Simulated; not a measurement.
GdRh (CsCl-type structure)

Computed with an electronic-structure code (plane waves, PAW, 420 eV cutoff): PBEsol, scalar-relativistic, collinear spin, 10×10×10 k-mesh, Gaussian smearing of 0.05 eV. The datasets are the program's generated set soft_2.

```
Gd Rh
1.0
     3.40498    0.00000    0.00000
     0.00000    3.40498    0.00000
     0.00000    0.00000    3.40498
Gd Rh
1 1
Direct
  0.00000 0.00000 0.00000
  0.50000 0.50000 0.50000
```

The start was a prototype's sites filled with these elements; the Crystallography Open Database holds the compound in this structure.

Magnetic state: ferromagnetic, site spin moments Gd 6.95; Rh -0.12 μB.

The cell has space group Pm-3m (read at 0.01 Å). In it the stress is 0.00, 0.00, 0.00, 0.00, 0.00, 0.00 GPa and the largest force component 0.000 eV/Å. Each change below starts from this cell, without further relaxation. Stress is in GPa, positive in compression, in the order xx, yy, zz, yz, xz, xy; energies are counted from the cell above and are free energies with the smearing's entropy, which match forces and stress in a metal.

Question: What happens when atom 2 (Rh) is moved by 0.12 Å along z?

Answer: The energy changes by 23.1 meV per cell, and the force on it along the shift is -0.383 eV/Å (−F/u = 3.19 eV/Å²). Stress: 0.64, 0.64, -0.10, 0.00, 0.00, 0.00.
| atom | Fx (eV/Å) | Fy | Fz |
| --- | --- | --- | --- |
| Gd1 | 0.000 | 0.000 | 0.383 |
| Rh2 | 0.000 | 0.000 | -0.383 |
In a harmonic crystal the energy would rise by −½F·u = ½ × 3.19 × 0.12² eV = 23.0 meV, which matches.

Question: What stress follows from an engineering strain of -1 % in xx, atoms carried along?

Answer: 0.49, 1.53, 1.53, 0.00, 0.00, 0.00 GPa; the energy changes by 0.6 meV per cell.
The stress across the strain changes more than along it (C12 over C11 with clamped atoms), which a stable cubic crystal can't show: the cell is unstable or the mesh too coarse.
The change of the stress over the strain gives a clamped-atom stiffness of about 49 GPa for this component, a secant value that lies under the elastic constant in tension and over it in compression, by several per cent for each per cent of strain.

Without a U the 4f levels of Gd lie too near the Fermi level, so their share of the states there, and what hangs on it, is overstated. No spin–orbit coupling, a notable omission for heavy elements. Site moments are of spin, integrated over atomic spheres. No antiparallel order was tried.

The Rh displacement meets a nearly harmonic restoring force, and cubic symmetry extends this to every direction, so the zone-centre optical mode is stable. The weak point is tetragonal shear. Under uniaxial compression the transverse stress of 1.53 GPa exceeds the axial 0.49 GPa, which implies a negative shear modulus, at odds with the known cubic compound. The energy rise of 0.6 meV doesn't contradict this, because that strain also changes the volume. Nor can internal relaxation remove the softness, since both atoms sit at inversion centres that uniform strain preserves. A tetragonal strain splits degenerate d bands, and repopulating them near the Fermi level can soften the shear; here that effect is probably exaggerated by the Brillouin-zone sampling or by misplaced 4f states.

The Gd moment reflects a half-filled 4f shell. Its exchange field polarises the Gd 5d states, and their hybridisation with Rh 4d probably induces the small opposite moment on Rh, which is therefore no sign of an independent local moment there.

Time and hardware: 3 timed runs behind this (inputs of 2 atoms) needed 12 to 37 s of wall time each, on 4 threads (processor not recorded). Launch command: `dft run input.yaml --threads 4 --pin off --max-ram 4096MiB --backend cpu --events-out ev --progress --plain --runs-dir out`. The program was a development build.
